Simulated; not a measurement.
# ZrS2 (CdI2 type) under strain

ZrS2 in the CdI2 structure, relaxed with r2SCAN+rVV10 in a PAW code. The symmetry is P-3m1 (No. 164, trigonal); conventional cell a = 3.674 Å, c = 5.857 Å, 22.83 Å³ an atom. Zr has 6 S at 2.57 Å; S has 3 Zr at 2.57 Å.

The axes x, y and z are those of this cell:
```yaml
crystal:
  lattice:
    - [3.67440, 0.00000, 0.00000]
    - [-1.83720, 3.18212, 0.00000]
    - [0.00000, 0.00000, 5.85686]
  atoms:
    - { symbol: Zr, position: [0.00000, 0.00000, 0.00000] }
    - { symbol: S, position: [0.33333, 0.66667, 0.24623] }
    - { symbol: S, position: [0.66667, 0.33333, 0.75377] }
```

Unstrained: PBE gives an indirect gap of 0.877 eV, from Γ–M (0.17 of the way from Γ) to L; the least direct gap is 1.502 eV at Γ. With r2SCAN the valence top lies at Γ–M (0.17 of the way from Γ) and the conduction bottom at L, 1.181 eV higher; the smallest vertical gap, at Γ, is 1.811 eV. The HSE06 gap is indirect, 1.667 eV (Γ–M (0.17 of the way from Γ) to L), below the direct gap of 2.381 eV at Γ. Meshes: PBE 12×12×4, r2SCAN 12×12×4, HSE06 6×6×4. Strains are changes of length per length, and xy shears are angles. After each strain the atoms were relaxed again with r2SCAN+rVV10 within the symmetry that the strain leaves, so tilts or polar shifts that break it weren't tested; points keep the names that they have in the unstrained zone. No spin polarisation and no zero-point or thermal motion.

Changes of the least gap in eV (an overlap counts as a negative gap):
```tsv
strain	volume change (%)	space group	PBE	r2SCAN	HSE06
uniaxial -4.85 % along z	-4.9	P-3m1	-0.245	-0.256	-0.276
isotropic +1.65 % on every length	+5.0	P-3m1	+0.167	+0.170	+0.189
xy shear, engineering strain (angle) +5.91 %	-0.1	P-1	-0.121	-0.131	-0.143
```

Uniaxial -4.85 % along z, other directions held. HSE06: the gap goes from 1.667 to 1.391 eV (-0.276 eV); the edges go from Γ–M (0.17) → L to Γ → L. Stress change with PBE, compression positive: xx +0.69, yy +0.69, zz +2.45 GPa.

Isotropic +1.65 % on every length. HSE06: the gap goes from 1.667 to 1.856 eV (+0.189 eV); the edges go from Γ–M (0.17) → L to (-0.120, 0.057, 0) → L. Stress change with PBE, compression positive: xx -2.56, yy -2.56, zz -0.80 GPa.

Xy shear, engineering strain (angle) +5.91 %. HSE06: the gap goes from 1.667 to 1.524 eV (-0.143 eV); the edges go from Γ–M (0.17) → L to Γ → L. Stress change with PBE, compression positive: xx -0.01, yy +0.29, zz -0.03, xy -3.07, xz +0.19, yz -0.03 GPa.

Where an edge lies off the special points, it is a point of the mesh or the k point where a search put PBE's edge or least direct gap, reused for the other functionals, whose own edges may lie a little apart.

Coordinates of k points refer to the reciprocal vectors of the primitive cell of the runs.

The meshes of the hybrids are coarse, so their gaps aren't converged to the digits shown.

Wall times with 3 atoms in the input: PBE single point (4 runs), 0.89 to 2.6 s each; r2SCAN single point (4 runs), 1.7 to 7.1 s each; HSE06 single point (4 runs), 25 s to 1.8 min each. They ran on 2 to 4 threads (processor not recorded). Each time covers all that its run computed. The program was a development build.
